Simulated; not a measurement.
input.yaml

```yaml
crystal:
  lattice:
    - [-4.4083593945, 4.4164866765, 1.8199989876]
    - [4.4164866765, -4.4083593945, 1.8199989876]
    - [2.3100851592, 2.3100851592, -1.8051138557]
  atoms:
    - { symbol: Na, position: [0.000164548, 0.999835452, 1.0] }
    - { symbol: Na, position: [0.749835452, 0.250164548, 0.5] }
hamiltonian:
  xc: pbe
  pseudopotentials:
    kind: paw
    paw:
      Na: "pseudopotentials/Na.paw"
basis:
  ecutwfc: 420
  fft_grid_basis: typed
kpoints:
  mp_grid: { grid: [17, 17, 16], shift: [0, 0, 0] }
magnetization:
  spin_polarized: false
scf:
  occupations: { method: fermi_dirac, width: 0.1 }
output:
  write_density: true
  write_potential: true
  elf: true
  volumetric_format: npy
```

Terminal output

```
Engine: dft, x86_64-unknown-linux-gnu
Pseudopotentials: kind: paw
Pseudopotential: Na, paw, valence charge 9, recommended cutoff 420 eV (normal) 
Functional definition: PBE
  parameter kappa = 0.804
  parameter beta = 0.06672455060314922
  exchange = pbe_x(kappa = kappa, mu = beta*pi^2/3)
  correlation = pbe_c(beta = beta)
Crystal: 2 atoms, lattice volume = 74.335 Å³
Basis set: ecut = 420 eV, 1457 PW (Γ)
Bands: 13, of which v1, the nominal top of the filled ones, is band 9 counted from 1 (8 counted from 0)
Symmetry: 4 space group operations
Space group: C2/c (ITA 15), of the structure as read, at distance tolerance 4.2e-5 Å
k-points: 1233 of 4624
Non-local potential: Na, projectors of the file, l = 0: 3, l = 1: 2, l = 2: 1
PAW form: soft (Blöchl's): semilocal exchange-correlation on the pseudo side does not see the compensation charge
PAW one-centre angular grid: Na, 110 points (default); XC on 64 Gauss nodes
Initial density: superposition of atomic densities (neutral atoms: chi_scale 0, normalization atom), corrected by the library's trained network
Initial wavefunctions: pseudopotential atomic-orbital guess
Functional: x = pbe(κ = 0.804, μ = 0.2195149727645171), c = pbe(β = 0.06672455060314922)
SCF iter   1: F=—  HF=-2972.832012 eV  |F-HF|=—  |Δ(HF+E_count)|=         —  Δρ=5.30e-4  dr2=1.30e-4  ethr=1.77e-3  ⟨swp⟩=4.1  Hψ=81323  notcnv=0
SCF iter   2: F=—  HF=-2972.831461 eV  |F-HF|=—  |Δ(HF+E_count)|=   5.52e-4  Δρ=2.34e-4  dr2=4.65e-5  ethr=7.20e-7  ⟨swp⟩=2.1  Hψ=36383  notcnv=0
SCF iter   3: F=—  HF=-2972.831506 eV  |F-HF|=—  |Δ(HF+E_count)|=   4.58e-5  Δρ=1.39e-4  dr2=2.20e-5  ethr=2.59e-7  ⟨swp⟩=2.0  Hψ=24744  notcnv=0
SCF iter   4: F=—  HF=-2972.831528 eV  |F-HF|=—  |Δ(HF+E_count)|=   2.13e-5  Δρ=5.81e-5  dr2=2.36e-6  ethr=1.22e-7  ⟨swp⟩=2.8  Hψ=25243  notcnv=0
iter 5 did not close the SCF: its close was put off for the readings that it lacked (scf_convergence_deferred on its scf_iter line)
SCF iter   5: F=-2972.831528 eV  HF=-2972.831528 eV  |F-HF|=7.53e-8  |Δ(HF+E_count)|=   3.13e-7  Δρ=1.56e-5  dr2=9.85e-8  ethr=1.31e-8  ⟨swp⟩=2.0  Hψ=24798  notcnv=0
SCF iter   6: F=-2972.831528 eV  HF=-2972.831528 eV  |F-HF|=3.55e-9  |Δ(HF+E_count)|=   2.47e-8  Δρ=5.32e-6  dr2=1.39e-8  ethr=5.47e-10  ⟨swp⟩=1.0  Hψ=47910  notcnv=0
SCF 1 converged in 6 iterations: F = -2972.831528 eV  dr2 = 1.39e-8
SCF converged after 6 iterations
Free energy (F): -2972.831528 eV
Harris-Foulkes:  -2972.831528 eV  (|F-HF|=3.55e-9)
Internal energy: -2972.800035 eV  (E = F + TS)
E sigma→0 (E₀):  -2972.815781 eV
Entropy (-TS):   -0.031493 eV (-15.746 meV/atom)
Fermi energy:    1.735277 eV
--- Per-component energies (eV) ---
  E_band       = -482.587696
  E_kinetic    = 240.336860
  E_local      = -2889.408926  (includes V_loc(G=0)·N_el)
  E_nonlocal   = 230.217632
  E_hartree    = 1057.323067
  E_xc         = -76.697941
  E_vxc        = -98.546173  (∫ρ·V_xc dr)
  E_paw        = -526.327097  (= ΣΔE_a)
  E_vpaw       = -79.836303  (= ΣTr[D̂ρ^β])
  E_aug_tail   = -0.000060  (compensation charges beyond the density's cutoff)
  E_ewald      = -1008.243569
  E_smearing   = -0.031493  (= −TS)
  E_closure    = 0.000000  (closes the sum)
  Σ components = -2972.831528   (vs F -2972.831528, Δ=0.00e0)
--- Band table (eV; the first three rows and the last of 1233) ---
  k-point 0: bands = ["-51.2794", "-51.2776", "-23.2197", "-23.1900", "-23.1837", "-23.1834", "-23.1831", "-23.1830", "-1.5402", "2.1507", "2.5143", "11.6190", "12.1936"]
  k-point 1: bands = ["-51.2794", "-51.2775", "-23.2193", "-23.1909", "-23.1848", "-23.1843", "-23.1833", "-23.1825", "-1.4835", "2.2011", "2.5698", "10.3782", "12.0652"]
  k-point 2: bands = ["-51.2792", "-51.2775", "-23.2179", "-23.1937", "-23.1879", "-23.1858", "-23.1839", "-23.1823", "-1.3140", "2.3525", "2.7348", "8.9432", "11.5642"]
  k-point 1232: bands = ["-51.2773", "-51.2773", "-23.2194", "-23.2194", "-23.1923", "-23.1923", "-23.1890", "-23.1890", "2.6560", "2.6560", "3.2098", "3.2098", "9.0191"]
```

Launched by

```sh
dft run input.yaml --threads 1 --pin off --max-ram 3584MiB --backend cpu --events-out ev --progress --plain --runs-dir out
```

On 1 thread of Intel(R) Xeon(R) Platinum 8259CL CPU @ 2.50GHz (Skylake/Cascade Lake) (shared host) this took about 110 s of wall time and 95 s of CPU time.
